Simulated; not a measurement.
Cu Kα1 powder pattern (kinematic, no thermal factors).
| 2θ (°) | relative intensity |
| --- | --- |
| 19.85 | 48 |
| 20.11 | 2 |
| 22.45 | 36 |
| 28.40 | 7 |
| 28.59 | 5 |
| 29.97 | 2 |
| 30.32 | 100 |
| 35.05 | 15 |
| 36.36 | 3 |
| 40.34 | 15 |
| 40.87 | 53 |
| 41.90 | 86 |
| 42.15 | 3 |
| 45.47 | 8 |
| 45.83 | 21 |
| 47.12 | 10 |
| 50.18 | 2 |
| 50.52 | 3 |
| 51.06 | 3 |
| 51.50 | 2 |
| 55.84 | 2 |
| 58.77 | 19 |
| 59.17 | 17 |
| 59.56 | 6 |
| 62.29 | 4 |
| 62.77 | 6 |
| 63.06 | 8 |
| 64.11 | 2 |
| 66.17 | 2 |
| 67.37 | 5 |
| 67.93 | 19 |
| 69.93 | 1 |
| 70.66 | 4 |
| 74.06 | 9 |
| 75.12 | 29 |
| 77.22 | 9 |
| 77.66 | 2 |
| 77.82 | 1 |
| 78.88 | 2 |
| 80.77 | 2 |
| 81.21 | 1 |
| 81.37 | 8 |
| 81.90 | 3 |
| 88.57 | 6 |
| 88.91 | 4 |

The pattern is computed from a structure relaxed with the program, DFT PBE, scalar-relativistic, plane waves, PAW. No spin polarisation. Its elements are As, Ga, In.

Problem. Give the structure.

Solution. In3GaAs2.
Space group P4mm (No. 99). a = 4.413 Å, b = 4.413 Å, c = 8.936 Å, α = 90.00°, β = 90.00°, γ = 90.00°
| atom | site | symmetry | x | y | z |
| --- | --- | --- | --- | --- | --- |
| In | 1b | 4mm | 0.5000 | 0.5000 | 0.9881 |
| In | 2c | 2mm. | 0.5000 | 0.0000 | 0.4730 |
| Ga | 1a | 4mm | 0.0000 | 0.0000 | 0.2792 |
| As | 1a | 4mm | 0.0000 | 0.0000 | 0.0116 |
| As | 1b | 4mm | 0.5000 | 0.5000 | 0.6677 |

A pattern alone doesn't exclude other cells with like lines; this is the one computed.

Another cell of In3GaAs2 relaxed alike, in P-3m1, lies 40 meV/atom lower, so this cell isn't the stable form at this level.

The cell was found from a structure generator's guess, not taken from experiment.

Wall-clock times with 6 atoms in the input, where recorded: PBE single point, 5.4 min; PBE cell relaxation (2 runs), 6.2 to 12 min each. They ran on one thread of AMD EPYC (Zen 3). Launch command: `dft run input.yaml --threads 1 --pin off --max-ram 2560MiB --backend cpu --events-out ev --progress --plain --runs-dir out`. Each time covers all that its run computed. The hosts were shared with other jobs. The program was a development build.
